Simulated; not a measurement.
Computed with DFT PBE, scalar-relativistic, plane waves, PAW. All cells share a 420 eV cutoff and Γ-centred k meshes spaced at most about 0.3 Å⁻¹ (about 0.25 or finer for metals, 2π included). No spin polarisation.

All energies are static (0 K, no zero-point motion).

Question: Order these relaxed structures of Hf₂NbN₂ by energy, lowest first, with the energy over the lowest of them.
A.

```cif
data_structure
_symmetry_space_group_name_H-M 'Cmcm'
_symmetry_Int_Tables_number 63
_cell_length_a 9.3244
_cell_length_b 5.4868
_cell_length_c 5.4412
_cell_angle_alpha 90.000
_cell_angle_beta 90.000
_cell_angle_gamma 90.000
_cell_volume 278.38
loop_
_atom_site_label
_atom_site_type_symbol
_atom_site_symmetry_multiplicity
_atom_site_Wyckoff_symbol
_atom_site_fract_x
_atom_site_fract_y
_atom_site_fract_z
_atom_site_occupancy
Hf1 Hf 8 g 0.32794 0.16885 0.25000 1
Nb1 Nb 4 c 0.50000 0.62794 0.25000 1
N1 N 8 e 0.17003 0.00000 0.00000 1
```

B.

```cif
data_structure
_symmetry_space_group_name_H-M 'P-6m2'
_symmetry_Int_Tables_number 187
_cell_length_a 3.0247
_cell_length_b 3.0247
_cell_length_c 8.8077
_cell_angle_alpha 90.000
_cell_angle_beta 90.000
_cell_angle_gamma 120.000
_cell_volume 69.78
loop_
_atom_site_label
_atom_site_type_symbol
_atom_site_symmetry_multiplicity
_atom_site_Wyckoff_symbol
_atom_site_fract_x
_atom_site_fract_y
_atom_site_fract_z
_atom_site_occupancy
Hf1 Hf 2 i 0.66667 0.33333 0.16978 1
Nb1 Nb 1 f 0.66667 0.33333 0.50000 1
N1 N 2 g 0.00000 0.00000 0.34284 1
```

Answer: A (0 meV/atom), B (355 meV/atom). Forms: A Cmcm; B P-6m2. Counting N atoms around Hf and Nb (those within 1.25 times the shortest such distance or 1.15 times the sum of covalent radii, 1.27 where that leaves under three): A has Hf 4, Nb 4; B has Hf 3, Nb 6. Origin: A, invented, then shaken at random and relaxed again; B, invented.

These runs have no spin–orbit coupling, which can matter for Hf. Cells relaxed within their symmetry can be saddle points. Some candidate types were left out of the draw beforehand, so a known form may be missing.
